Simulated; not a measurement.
## zincblende-structured TiP

The computed numbers are results of r²SCAN, scalar-relativistic (no spin polarisation) in a plane-wave PAW code at 500 eV, Γ-centred 10×10×10 mesh, 0.05 eV Gaussian smearing. The datasets are the program's generated set soft_2.

```
CELL_PARAMETERS angstrom
0.00000 2.76859 2.76859
2.76859 0.00000 2.76859
2.76859 2.76859 0.00000
ATOMIC_POSITIONS crystal
Ti 0.00000 0.00000 0.00000
P 0.25000 0.25000 0.25000
```

This is a trial structure; measured cells of the compound in the Crystallography Open Database are in space group P63/mmc.

The run above is the reference. The same cell was run again with other input settings; several of them aren't fit for production, so the rows show the settings' effect and aren't properties of the material.

```tsv
keys changed	outcome	ΔE (meV/atom)	P (GPa)	gap on the mesh (eV)	cell moment (μB)	largest force component (eV/Å)	SCF iterations	rough core-seconds	new warnings
none (reference)	converged	0.0	0.0	metal	–	0.000	–	–	–
basis.xc_grid: 3; scf.mixing.algorithm: "anderson"; scf.mixing.beta: 0.1	converged	0.0	0.0	metal	–	0.000	13	8	–
scf.eigensolver.kind: "davidson"; basis.ecutrho_ratio: 4 → 6; scf.convergence.dr2_threshold: 1e-11	converged	0.0	0.0	metal	–	0.000	11	9	–
```

These changes also left energy (to 0.1 meV/atom), pressure, gap, moment and forces as in the reference: scf.mixing.algorithm: "broyden"; scf.mixing.beta: 0.2; scf.mixing.ndim: 2; basis.ecutrho_ratio: 4 → 9 | crystal.symmetry: {"detect": false}.

ΔE is the energy with the smearing extrapolated to zero. It is left out where the change alters the Hamiltonian or the spin treatment. The varied runs start from atomic densities (corrected by the program's trained start where that serves), with the default search for lower states unless a row changes it.

Q: What happens with these changes: hamiltonian.pseudopotentials: {"kind": "nc", "accuracy": "standard"}; scf.mixing.algorithm: "msr1"; scf.mixing.beta: 0.7; scf.mixing.ndim: 16?

A: outcome converged, P (GPa) -0.7, gap on the mesh (eV) metal, largest force component (eV/Å) 0.000, SCF iterations 8, rough core-seconds 6, new warnings cutoff below recommended; pbe made norm conserving files.

Q: What happens with these changes: basis.ecutwfc: 500 → "14.7 Ry"?

A: outcome converged, ΔE (meV/atom) 2840.4, P (GPa) -0.8, gap on the mesh (eV) metal, largest force component (eV/Å) 0.000, SCF iterations 8, rough core-seconds 2.9, new warnings cutoff below recommended.

Other pseudopotential files need their own cutoff; where it is too low, pressure and moments show the cutoff and not the files.

1 further run (cut off, refused for memory, with changed atoms or starts, or in doubt) is left out.

Of the reference: The cell is a metal with an odd number of electrons, and spin polarisation wasn't tried.

Hardware for the timed runs behind this: 2 threads of Arm Neoverse V1. The hosts were shared, and the program was a development build.
